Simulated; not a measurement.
# Structure optimisation: iron, beta-Sn type

Theory: DFT, LDA (PW92), plane waves (420 eV) with PAW, scalar-relativistic. The PAW files were generated under PBE, with cores re-solved for the functional.

k-point mesh 14×14×10, Fermi-Dirac smearing 0.05 eV, starting moments 2.50 ×2 μB. Cell and atoms relax.

Starting structure:

```yaml
crystal:
  lattice:
    - [-2.245591907, 2.245591907, 1.2260931812]
    - [2.245591907, -2.245591907, 1.2260931812]
    - [2.245591907, 2.245591907, -1.2260931812]
  atoms:
    - { symbol: Fe, position: [0.0, 0.0, 0.0], spin: 2.5 }
    - { symbol: Fe, position: [0.75, 0.25, 0.5], spin: 2.5 }
hamiltonian:
  xc: lda
  pseudopotentials:
    kind: paw
    paw:
      Fe: "pseudopotentials/Fe.paw"
basis:
  ecutwfc: 420
  fft_grid_basis: typed
kpoints:
  mp_grid: { grid: [14, 14, 10], shift: [0, 0, 0] }
magnetization:
  spin_polarized: true
scf:
  occupations: { method: fermi_dirac, width: 0.05 }
relax:
  max_steps: 60
  f_tol: 0.01
  cell: {}
```

**Question.** What cell does the relaxation end in?

**Answer.** Fddd (spin ignored) with a = 2.375 Å, b = 4.183 Å, c = 7.877 Å; 9.78 Å³ per atom against 12.37 at the start (-20.9 %).

The cell has left the beta-Sn structure type; it ends in Fddd.

**Question.** How much energy does the relaxation gain?

**Answer.** 571.3 meV per atom.

Path of the relaxation (the plane waves are chosen anew near the end, which can shift the energy a little):

```csv
step,E − E(final) (meV/atom),V (Å³/atom),P (GPa),max force (eV/Å)
0,571.29,12.366,-14.40,0.001
1,524.11,11.748,-8.89,0.004
2,503.52,10.869,2.41,0.007
3,476.67,11.083,-0.30,0.003
4,386.32,10.967,0.62,0.003
5,267.98,10.779,0.33,0.003
6,159.39,10.520,0.47,0.001
7,101.65,10.187,2.07,0.005
8,99.20,10.273,-2.13,0.003
9,98.54,10.194,-0.15,0.000
10,98.49,10.179,0.00,0.000
11,98.48,10.177,0.01,0.000
12,65.71,10.177,4.28,0.000
13,53.65,10.201,0.74,0.003
14,20.23,10.068,-7.99,0.003
15,0.73,9.811,-1.09,0.009
16,0.15,9.779,0.10,0.000
17,0.10,9.780,0.02,0.001
18,0.01,9.780,0.07,0.000
19,0.00,9.781,0.00,0.000
20,0.00,9.781,0.00,0.000
```

The k-point mesh keeps fewer symmetry operations than the starting structure has, so the cell can leave it.

**Question.** Which magnetic state does it end in?

**Answer.** ferromagnetic, net 0.30 μB per atom; moments -0.30 ×2 μB.

Timing: the run behind this (2 atoms in its input) took 3.7 min on 2 threads of Intel Xeon 6975P-C (Granite Rapids), with a peak memory of 0.74 GiB. Command: `dft run input.yaml --threads 2 --pin off --max-ram 5120MiB --backend cpu --events-out ev --progress --plain --runs-dir out`. The host was shared, so the time is rough. The program was a development build.
